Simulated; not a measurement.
**GaAs (F-43m): modes against uniaxial strain along [110]**

Wanted: the shifts of the zone-centre modes of GaAs (F-43m) with strain.

Method: DFT LDA, scalar-relativistic, plane waves, PAW; PAW set soft_1.

## (1) The starting structure

Symmetry: F-43m, No. 216, cubic system. The conventional cell has a = 5.654 Å, b = 5.654 Å, c = 5.654 Å, α = 90.00°, β = 90.00°, γ = 90.00°. Nearest to Ga lie 4 As at 2.45 Å. Nearest to As lie 4 Ga at 2.45 Å. Farther neighbours are not listed.

## (2) Bringing the structure to rest

Harmonic phonons are second derivatives at a point where the forces vanish, and they are wanted at zero stress, so atoms and cell are relaxed first.

File input.yaml:

```yaml
crystal:
  lattice:
    - [0.0, 2.82685, 2.82685]
    - [2.82685, 0.0, 2.82685]
    - [2.82685, 2.82685, 0.0]
  atoms:
    - { symbol: Ga, position: [0.0, 0.0, 0.0] }
    - { symbol: As, position: [0.75, 0.75, 0.75] }
kpoints:
  mp_grid: { grid: [12, 12, 12] }
hamiltonian:
  xc: lda
  pseudopotentials: { kind: paw, paw: { folder: soft_1 }, xc_functional: pbe }
scf:
  occupations: { method: gaussian, width: 0.01 }
output:
  forces: true
  stress: true
  eigenvalues: true
  write_density: true
  write_potential: true
  elf: true
  volumetric_format: npy
relax:
  adjacent_minimum: "off"
  f_tol: 0.005
  max_steps: 80
  cell: { stress_tol: 0.05 }
```

On the command line:

```sh
dft run input.yaml --threads 4 --pin off --max-ram 10240MiB --backend cpu --events-out ev --progress --plain --runs-dir out
```

Numbers of over 12 decimals in the logs are rounded to 6 here.

Log:

```text
Engine: dft, aarch64-unknown-linux-gnu
Pseudopotentials: kind: paw
Pseudopotential: Ga, paw, valence charge 13, recommended cutoff 420 eV (normal), soft_1/Ga.paw
Pseudopotential: As, paw, valence charge 15, recommended cutoff 420 eV (normal), soft_1/As.paw
Functional definition: SPW92
  exchange = slater_x
  correlation = pw_c
Crystal: 2 atoms, lattice volume = 45.179 Å³
Basis set: ecut = 420 eV, 893 PW (Γ)
Bands: 18, of which v1, the nominal top of the filled ones, is band 14 counted from 1 (13 counted from 0)
Symmetry: 24 space group operations
Space group: F-43m (ITA 216), of the structure as read, at distance tolerance 3.6e-5 Å
k-points: 72 of 1728 (time reversal used)
Non-local potential: Ga, projectors of the file, l = 0: 2, l = 1: 2, l = 2: 3, l = 3: 1
Non-local potential: As, projectors of the file, l = 0: 2, l = 1: 2, l = 2: 3, l = 3: 1
PAW form: soft (Blöchl's): semilocal exchange-correlation on the pseudo side does not see the compensation charge
PAW frozen core: Ga, regenerated for the run's functional, and the local potential with it (the file was generated under x = pbe(κ = 0.804, μ = 0.219515), c = pbe(β = 0.066725))
PAW frozen core: As, regenerated for the run's functional, and the local potential with it (the file was generated under x = pbe(κ = 0.804, μ = 0.219515), c = pbe(β = 0.066725))
PAW one-centre angular grid: Ga, 590 points (default); XC on 64 Gauss nodes
PAW one-centre angular grid: As, 590 points (default); XC on 64 Gauss nodes
Initial density: superposition of atomic densities (chi_scale 0.1, normalization cell, long waves kept (reshape's long-wave potential 0.00 eV rms))
Initial wavefunctions: pseudopotential atomic-orbital guess
Functional: x = slater, c = lda
SCF iter   1: F=—  HF=-8481.449952 eV  |F-HF|=—  |Δ(HF+E_count)|=         —  Δρ=4.16e-2  dr2=4.85e-1  ethr=3.10e-3  ⟨swp⟩=6.0  Hψ=6237  notcnv=0
preconditioner: auto → none  [insulator: Δε(μ)=0.359 eV  Ē_g=15.753 eV  σ=0.010 eV  W_gap=1.00  n_scr=14 (ndim 8)  ℏωp=23.4 eV  f_vac=0.001  D(μ)=0.00/eV (n_scr^D=0)  ε∞_Penn≈3.2]
SCF iter   2: F=—  HF=-8481.324398 eV  |F-HF|=—  |Δ(HF+E_count)|=   1.26e-1  Δρ=1.71e-2  dr2=7.67e-2  ethr=1.73e-3  ⟨swp⟩=2.0  Hψ=2160  notcnv=0
SCF iter   3: F=—  HF=-8481.305896 eV  |F-HF|=—  |Δ(HF+E_count)|=   1.85e-2  Δρ=5.67e-3  dr2=7.50e-3  ethr=2.74e-4  ⟨swp⟩=2.2  Hψ=2253  notcnv=0
SCF iter   4: F=—  HF=-8481.299854 eV  |F-HF|=—  |Δ(HF+E_count)|=   6.04e-3  Δρ=1.02e-3  dr2=1.69e-4  ethr=2.68e-5  ⟨swp⟩=2.9  Hψ=2371  notcnv=0
SCF iter   5: F=—  HF=-8481.299864 eV  |F-HF|=—  |Δ(HF+E_count)|=   1.07e-5  Δρ=2.03e-4  dr2=1.96e-5  ethr=6.05e-7  ⟨swp⟩=2.0  Hψ=2585  notcnv=0
SCF iter   6: F=—  HF=-8481.299857 eV  |F-HF|=—  |Δ(HF+E_count)|=   7.85e-6  Δρ=6.17e-5  dr2=1.02e-6  ethr=7.01e-8  ⟨swp⟩=2.0  Hψ=2469  notcnv=0
SCF iter   7: F=—  HF=-8481.299856 eV  |F-HF|=—  |Δ(HF+E_count)|=   2.68e-7  Δρ=1.49e-5  dr2=3.93e-8  ethr=3.57e-10  ⟨swp⟩=9.4  Hψ=11395  notcnv=0
SCF iter   8: F=-8481.299856 eV  HF=-8481.299856 eV  |F-HF|=5.37e-9  |Δ(HF+E_count)|=   1.77e-8  Δρ=3.41e-6  dr2=2.38e-9  ethr=1.40e-10  ⟨swp⟩=8.1  Hψ=8127  notcnv=0
SCF 1 converged in 8 iterations: F = -8481.299856 eV  dr2 = 2.38e-9
  greatest PAW one-centre occupation: 0.999 electrons in one spin orbital (limit 2), on the As atom at site 1 (counted from 0), in its partial waves of l = 2
relax step   1: F+E_penalty+E_count = -8481.29985633 eV  Δ(F+E_penalty+E_count) = +0.000e0 eV  max|allowed force component| = 2.747e-18 eV/Å  Δτ_max = 0.0000 Å  P = -1.878 GPa  Ω = 45.179 Å³  (8 SCF iters, dr2 threshold 1.00e-7 eV, accepted)
Crystal: 2 atoms, lattice volume = 44.191 Å³
Basis set: ecut = 420 eV, 869 PW (Γ)
Initial density: handed on by an earlier stage of this run
Initial wavefunctions: those handed on with the density
iter 1 solved again at ethr=1.98e-6 eV; its pass at ethr=3.10e-3 eV (dr2=5.55e-4 eV) is discarded
SCF iter   1: F=—  HF=-8481.307146 eV  |F-HF|=—  |Δ(HF+E_count)|=         —  Δρ=1.03e-3  dr2=5.48e-4  ethr=1.98e-6  ⟨swp⟩=2.1  Hψ=8613  notcnv=0
preconditioner: auto → none  [insulator: Δε(μ)=0.456 eV  Ē_g=15.581 eV  σ=0.010 eV  W_gap=1.00  n_scr=14 (ndim 8)  ℏωp=23.7 eV  f_vac=0.064  D(μ)=0.00/eV (n_scr^D=0)  ε∞_Penn≈3.3]
SCF iter   2: F=—  HF=-8481.307002 eV  |F-HF|=—  |Δ(HF+E_count)|=   1.44e-4  Δρ=4.15e-4  dr2=7.22e-5  ethr=1.96e-6  ⟨swp⟩=2.1  Hψ=1523  notcnv=0
SCF iter   3: F=—  HF=-8481.306990 eV  |F-HF|=—  |Δ(HF+E_count)|=   1.16e-5  Δρ=1.22e-4  dr2=3.44e-6  ethr=2.58e-7  ⟨swp⟩=2.0  Hψ=2240  notcnv=0
SCF iter   4: F=—  HF=-8481.306988 eV  |F-HF|=—  |Δ(HF+E_count)|=   2.21e-6  Δρ=2.97e-5  dr2=2.24e-7  ethr=1.23e-8  ⟨swp⟩=2.0  Hψ=2304  notcnv=0
SCF iter   5: F=-8481.306988 eV  HF=-8481.306988 eV  |F-HF|=5.42e-8  |Δ(HF+E_count)|=   5.03e-8  Δρ=1.10e-5  dr2=4.57e-8  ethr=7.14e-10  ⟨swp⟩=8.9  Hψ=9453  notcnv=0
SCF 2 converged in 5 iterations: F = -8481.306988 eV  dr2 = 4.57e-8
relax step   2: F+E_penalty+E_count = -8481.30698825 eV  Δ(F+E_penalty+E_count) = -7.132e-3 eV  max|allowed force component| = 1.290e-17 eV/Å  Δτ_max = 0.0000 Å  P = -0.351 GPa  Ω = 44.191 Å³  energy of the carried Pulay correction = +1.564e-4 eV  (5 SCF iters, dr2 threshold 2.00e-7 eV, accepted)
Crystal: 2 atoms, lattice volume = 43.970 Å³
iter 1 solved again at ethr=1.04e-7 eV; its pass at ethr=3.10e-3 eV (dr2=2.92e-5 eV) is discarded
SCF iter   1: F=—  HF=-8481.307264 eV  |F-HF|=—  |Δ(HF+E_count)|=         —  Δρ=2.38e-4  dr2=2.89e-5  ethr=1.04e-7  ⟨swp⟩=2.1  Hψ=7558  notcnv=0
preconditioner: auto → none  [insulator: Δε(μ)=0.493 eV  Ē_g=15.597 eV  σ=0.010 eV  W_gap=1.00  n_scr=14 (ndim 8)  ℏωp=23.8 eV  f_vac=0.064  D(μ)=0.00/eV (n_scr^D=0)  ε∞_Penn≈3.3]
SCF iter   2: F=—  HF=-8481.307257 eV  |F-HF|=—  |Δ(HF+E_count)|=   7.19e-6  Δρ=9.64e-5  dr2=3.85e-6  ethr=1.03e-7  ⟨swp⟩=2.5  Hψ=1848  notcnv=0
SCF iter   3: F=—  HF=-8481.307256 eV  |F-HF|=—  |Δ(HF+E_count)|=   5.61e-7  Δρ=3.27e-5  dr2=2.39e-7  ethr=1.38e-8  ⟨swp⟩=3.0  Hψ=2702  notcnv=0
SCF iter   4: F=-8481.307256 eV  HF=-8481.307256 eV  |F-HF|=5.57e-9  |Δ(HF+E_count)|=   1.64e-7  Δρ=7.29e-6  dr2=1.45e-8  ethr=7.14e-10  ⟨swp⟩=9.3  Hψ=9834  notcnv=0
SCF 3 converged in 4 iterations: F = -8481.307256 eV  dr2 = 1.45e-8
  Residual-converged pass: ⟨swp⟩=1.1  Hψ=1589  notcnv=0  max |occ|·‖R‖ = 7.1e-9 eV (tolerance 1.0e-8 eV)  dr2=1.45e-8  dr2_onsite=7.15e-9  max |Δocc| = 1.6e-274
relax step   3: F+E_penalty+E_count = -8481.30725582 eV  Δ(F+E_penalty+E_count) = -2.676e-4 eV  max|allowed force component| = 1.478e-17 eV/Å  Δτ_max = 0.0000 Å  P = +0.018 GPa  Ω = 43.970 Å³  energy of the carried Pulay correction = +1.920e-4 eV  (4 SCF iters, dr2 threshold 2.00e-7 eV, accepted)
Initial wavefunctions: pseudopotential atomic-orbital guess (no wavefunctions were taken with the density)
iter 1 solved again at ethr=2.86e-7 eV; its pass at ethr=3.10e-3 eV (dr2=8.00e-5 eV) is discarded
SCF iter   1: F=—  HF=-8481.307064 eV  |F-HF|=—  |Δ(HF+E_count)|=         —  Δρ=2.67e-5  dr2=1.27e-7  ethr=2.86e-7  ⟨swp⟩=3.0  Hψ=9577  notcnv=0
preconditioner: auto → none  [insulator: Δε(μ)=0.492 eV  Ē_g=15.594 eV  σ=0.010 eV  W_gap=1.00  n_scr=14 (ndim 8)  ℏωp=23.8 eV  f_vac=0.067  D(μ)=0.00/eV (n_scr^D=0)  ε∞_Penn≈3.3]
SCF iter   2: F=—  HF=-8481.307065 eV  |F-HF|=—  |Δ(HF+E_count)|=   7.16e-7  Δρ=1.83e-5  dr2=6.26e-8  ethr=4.55e-10  ⟨swp⟩=2.1  Hψ=2159  notcnv=0
SCF iter   3: F=—  HF=-8481.307065 eV  |F-HF|=—  |Δ(HF+E_count)|=  2.84e-10  Δρ=2.28e-6  dr2=1.80e-9  ethr=2.24e-10  ⟨swp⟩=2.1  Hψ=1904  notcnv=0
SCF iter   4: F=—  HF=-8481.307065 eV  |F-HF|=—  |Δ(HF+E_count)|=   5.10e-9  Δρ=1.07e-6  dr2=2.68e-10  ethr=6.42e-12  ⟨swp⟩=2.0  Hψ=2307  notcnv=0
SCF iter   5: F=-8481.307065 eV  HF=-8481.307065 eV  |F-HF|=7.28e-12  |Δ(HF+E_count)|=  9.82e-11  Δρ=2.33e-7  dr2=1.70e-11  ethr=1.00e-12  ⟨swp⟩=4.1  Hψ=6904  notcnv=0
SCF 4 converged in 5 iterations: F = -8481.307065 eV  dr2 = 1.70e-11
relax step   4: F+E_penalty+E_count = -8481.30706505 eV  Δ(F+E_penalty+E_count) = +1.908e-4 eV  max|allowed force component| = 1.612e-17 eV/Å  Δτ_max = 0.0000 Å  P = +0.017 GPa  Ω = 43.970 Å³  stress off target by 1.69e-2 GPa  SCF on the basis re-selected at this cell (its energy is not comparable with the rows above)  (5 SCF iters)
basis re-selected at this cell: Δ(F+E_penalty+E_count) = +1.908e-4 eV, ΔP = -0.001 GPa vs the last step (what re-selecting the basis moved, of the pressure what is left beyond the Pulay correction that the steps carried, after the strain that the cell walked since its last selection, with what the two solves' SCF thresholds leave and, on support functions, any second-order correction that the steps lacked; it is no m [...]
SCF converged after 5 iterations
Free energy (F): -8481.307065 eV
Harris-Foulkes:  -8481.307065 eV  (|F-HF|=7.28e-12)
Internal energy: -8481.307065 eV  (E = F + TS)
E sigma→0 (E₀):  -8481.307065 eV
Fermi energy:    8.222183 eV
--- Per-component energies (eV) ---
  E_band       = -322.453385
  E_kinetic    = 211.345200
  E_local      = -3627.653570  (includes V_loc(G=0)·N_el)
  E_nonlocal   = -481.089220
  E_hartree    = 2116.957871
  E_xc         = -133.899511
  E_vxc        = -131.202580  (∫ρ·V_xc dr)
  E_paw        = -3847.518827  (= ΣΔE_a)
  E_vpaw       = -527.768640  (= ΣTr[D̂ρ^β])
  E_aug_tail   = -0.000221  (compensation charges beyond the density's cutoff)
  E_ewald      = -2723.252497
  E_core_change = 3.803710  (= ΣΔE_core)
  E_smearing   = -0.000000  (= −TS)
  E_closure    = 0.000000  (closes the sum)
  Σ components = -8481.307065   (vs F -8481.307065, Δ=0.00e0)
--- Forces (eV/Å), atoms counted from 1 ---
  atom   1  Ga    -0.00000000    -0.00000000    -0.00000000
  atom   2  As     0.00000000     0.00000000     0.00000000
  max |Σ_I F_I| component: 2.79e-17 eV/Å
--- Stress (GPa, compression-positive) ---
        0.016942       0.000000       0.000000
        0.000000       0.016942       0.000000
        0.000000       0.000000       0.016942
  P = ⅓ Tr σ = 0.0169 GPa (0.169 kbar)
--- Band table (eV; the first three rows and the last of 72) ---
  k-point 0: bands = [... 10 lower, -5.0030, 7.9759, 7.9759, 7.9759, 8.4682, 11.6729, 11.6729, 11.6729]
  k-point 1: bands = [... 10 lower, -4.9180, 6.7243, 7.8566, 7.8566, 9.3254, 11.8268, 11.8481, 11.8481]
  k-point 2: bands = [... 10 lower, -4.6704, 5.1886, 7.5776, 7.5776, 9.5749, 12.2376, 12.2376, 12.6382]
  k-point 71: bands = [... 10 lower, -2.3288, 1.1766, 4.2924, 4.4830, 12.6303, 12.6404, 13.3673, 13.9476]
--- Relaxed structure (3 steps of the walk, 3 accepted, 1 SCFs on fresh bases) ---
  F+E_penalty+E_count = -8481.30706505 eV   max|allowed force component| = 1.612e-17 eV/Å   (the final SCF, on the basis selected at the relaxed cell)
  cell:  # Å, volume = 43.9695 Å³
    - [0, 2.801392, 2.801392]
    - [2.801392, 0, 2.801392]
    - [2.801392, 2.801392, 0]
  atoms:
    - { symbol: Ga, position: [0, 0, 0] }
    - { symbol: As, position: [0.750000, 0.750000, 0.750000] }
```

The job ended after 8.2 s (4 threads of Arm Neoverse V1, shared host; peak memory 0.41 GiB).

Step by step:

| step | energy less that of the first step (eV) | largest force component (eV/Å) | pressure (GPa) | volume (Å³) |
| --- | --- | --- | --- | --- |
| 1 | 0.0000 | 0.0000 | -1.88 | 45.18 |
| 2 | -0.0071 | 0.0000 | -0.35 | 44.19 |
| 3 | -0.0074 | 0.0000 | 0.02 | 43.97 |
| 4* | -0.0072 | 0.0000 | 0.02 | 43.97 |

Relaxation steps marked * repeat the geometry before them on a plane-wave basis chosen anew for their cell, so energy and pressure can jump there.

The run keeps the 24 symmetry operations that it works with, so distortions that break them were not tested.

| conventional cell, symmetrised | before | after | change |
| --- | --- | --- | --- |
| a (Å) | 5.654 | 5.603 | -0.9 % |
| b (Å) | 5.654 | 5.603 | -0.9 % |
| c (Å) | 5.654 | 5.603 | -0.9 % |
| volume (Å³/atom) | 22.59 | 21.98 | -2.7 % |

The relaxed structure:

```cif
data_structure
_symmetry_space_group_name_H-M 'P 1'
_symmetry_Int_Tables_number 1
_cell_length_a 3.9618
_cell_length_b 3.9618
_cell_length_c 3.9618
_cell_angle_alpha 60.000
_cell_angle_beta 60.000
_cell_angle_gamma 60.000
_cell_volume 43.97
loop_
_atom_site_label
_atom_site_type_symbol
_atom_site_fract_x
_atom_site_fract_y
_atom_site_fract_z
_atom_site_occupancy
Ga1 Ga 0.00000 0.00000 0.00000 1
As2 As 0.75000 0.75000 0.75000 1
```

This step gave:

| Property | Result |
| --- | --- |
| pressure | 0.01694 GPa |
| gap on the k-mesh | 0.4923 eV |
| volume per atom | 21.98 Å³ |

Valence density in the ac plane of a cell with a along [110], b along [-110] and c along [001] of the cube at fractional y = 0.000, with atoms of Ga and As within 0.2 Å of it. It is the smooth field of the valence electrons, not physical close to the nuclei.

Ten steps, logarithmic in the rise over the least value, from '_' (0 e/Å³) to '@' (34 e/Å³), each cell a mean:
```
%%++::__________..--##%%++::__________..--##
==::..____________..--==::..____________..--
....________________......________________..
____________________________________________
____________________________________________
____________________________________________
____________________________________________
____________________________________________
______....::....____________....::....______
______..--++==::..__________..--++==::..____
____..::**@@%%==..________..::**@@%%==..____
__....::**@@%%==::..____....::**@@%%==::..__
::....::--++==::::..::::....::--++==::::..::
**==::....::::....::++**==::....::::....::++
@@**::............==%%@@**::............==%%
```
Columns run along a (7.9 Å), rows up along c (5.6 Å), edges of the conventional cell, whose origin can differ from the input's. Atoms in or near the plane, at fractional coordinates: Ga at (0.50, 0.00), Ga at (0.00, 0.00), As at (0.75, 0.25), As at (0.25, 0.25).

Electrostatic potential energy in the ac plane of a cell with a along [110], b along [-110] and c along [001] of the cube at fractional y = 0.000, with atoms of Ga and As within 0.2 Å of it. With pseudopotentials it is smooth inside the atoms' cores, unlike the true potential.

Ten even steps from '_' (-8 eV) to '@' (42 eV), each cell a mean:
```
@@++..::--------..::%%@@++..::--------..::%%
--....----------::..::--....----------::..::
..::--------------::....::--------------::..
--------------------------------------------
--------------------------------------------
--------------------------------------------
--------------------------------------------
--------------------------------------------
------::..__..::------------::..__..::------
------..__..____::----------..__..____::----
----::__--%%**__..--------::__--%%**__..----
::::::__--%%**__..::::::::::__--%%**__..::::
....::____....__..........::____....__......
**--..::..____......++**--..::..____......++
@@**..::------::..--@@@@**..::------::..--@@
```
Columns run along a (7.9 Å; values clipped at the 3rd and 97th percentile), rows up along c (5.6 Å), edges of the conventional cell, whose origin can differ from the input's. Atoms in or near the plane, at fractional coordinates: Ga at (0.50, 0.00), Ga at (0.00, 0.00), As at (0.75, 0.25), As at (0.25, 0.25).

ELF in the ac plane of a cell with a along [110], b along [-110] and c along [001] of the cube at fractional y = 0.000, with atoms of Ga and As within 0.2 Å of it. It is the smooth field of the valence electrons, not physical close to the nuclei.

Values, 8 rows by 16 columns, each cell a mean:
```
0.11 0.23 0.26 0.21 0.19 0.25 0.25 0.14 0.11 0.23 0.26 0.21 0.19 0.25 0.25 0.14
0.27 0.23 0.12 0.03 0.02 0.08 0.20 0.26 0.27 0.23 0.12 0.03 0.02 0.08 0.20 0.26
0.11 0.07 0.04 0.03 0.03 0.03 0.06 0.10 0.11 0.07 0.04 0.03 0.03 0.03 0.06 0.10
0.02 0.04 0.12 0.25 0.27 0.16 0.05 0.02 0.02 0.04 0.12 0.25 0.27 0.16 0.05 0.02
0.04 0.20 0.48 0.60 0.60 0.54 0.30 0.07 0.04 0.20 0.48 0.60 0.60 0.54 0.30 0.07
0.20 0.49 0.60 0.30 0.22 0.54 0.57 0.27 0.20 0.49 0.60 0.30 0.22 0.54 0.57 0.27
0.28 0.53 0.72 0.42 0.33 0.66 0.64 0.33 0.28 0.53 0.72 0.42 0.33 0.66 0.64 0.33
0.10 0.24 0.54 0.62 0.61 0.61 0.34 0.10 0.10 0.24 0.54 0.62 0.61 0.61 0.34 0.10
```
Columns run along a (7.9 Å), rows up along c (5.6 Å), edges of the conventional cell, whose origin can differ from the input's. Atoms in or near the plane, at fractional coordinates: Ga at (0.50, 0.00), Ga at (0.00, 0.00), As at (0.75, 0.25), As at (0.25, 0.25).

In this step the volume went from 22.59 to 21.98 Å³/atom.

## (3) Tight relaxation

A first tight relaxation and response on 12×12×12 k points, not shown, drew a warning on the mesh, so the tight relaxation is repeated on 20×20×20 points.

File input.yaml:

```yaml
crystal:
  lattice:
    - [0.0, 2.8015629883, 2.8015629883]
    - [2.8015629883, 0.0, 2.8015629883]
    - [2.8015629883, 2.8015629883, 0.0]
  atoms:
    - { symbol: Ga, position: [0.0, 0.0, 0.0] }
    - { symbol: As, position: [0.75, 0.75, 0.75] }
kpoints:
  mp_grid: { grid: [20, 20, 20] }
hamiltonian:
  xc: lda
  pseudopotentials: { kind: paw, paw: { folder: soft_1 }, xc_functional: pbe }
scf:
  occupations: { method: fixed }
output:
  forces: true
  stress: true
  eigenvalues: true
relax:
  adjacent_minimum: "off"
  f_tol: 0.001
  max_steps: 60
  cell: { stress_tol: 0.01 }
```

Log:

```text
[...]
Crystal: 2 atoms, lattice volume = 43.978 Å³
Basis set: ecut = 420 eV, 869 PW (Γ)
Bands: 18, of which v1, the nominal top of the filled ones, is band 14 counted from 1 (13 counted from 0)
Symmetry: 24 space group operations
[...]
k-points: 256 of 8000 (time reversal used)
[...]
k-point 255: bands = [... 10 lower, -2.3326, 1.1737, 4.2895, 4.4801, 12.6257, 12.6345, 13.3620, 13.9431]
--- Relaxed structure (2 steps of the walk, 2 accepted, 1 SCFs on fresh bases) ---
[...]
cell:  # Å, volume = 43.9834 Å³
    - [0, 2.801686, 2.801686]
    - [2.801686, 0, 2.801686]
    - [2.801686, 2.801686, 0]
  atoms:
    - { symbol: Ga, position: [0, 0, 0] }
    - { symbol: As, position: [0.750000, 0.750000, 0.750000] }
[key lines of the parts left out:]
SCF converged after 7 iterations
Free energy (F): -8481.307512 eV
Fermi energy:    7.971347 eV
P = ⅓ Tr σ = 0.0024 GPa (0.024 kbar)
```

Elapsed: 20 s, on 4 threads; peak memory 0.53 GiB.

Little changed from the start: no atom moved by 0.005 Å and no cell edge by 0.1 %.

This step gave:

```yaml
pressure: 0.002421 GPa
gap_on_the_k_mesh: 0.4901 eV
volume_per_atom: 21.99 Å³
```

The forces vanish by symmetry and the pressure is 0.002 GPa, within the tolerances set. The cell now holds 21.99 Å³/atom.

(Continued in part 2 of 3.)

[Logs are printed without paths, hosts, clocks, repeated set-up lines and the standing remarks that a program may print on its own settings, such as how far it seeks lower states.]

[Hosts, paths, dates, database ids (printed as entryN), source tags and the programs' standing remarks are cut or masked in the printed files.]
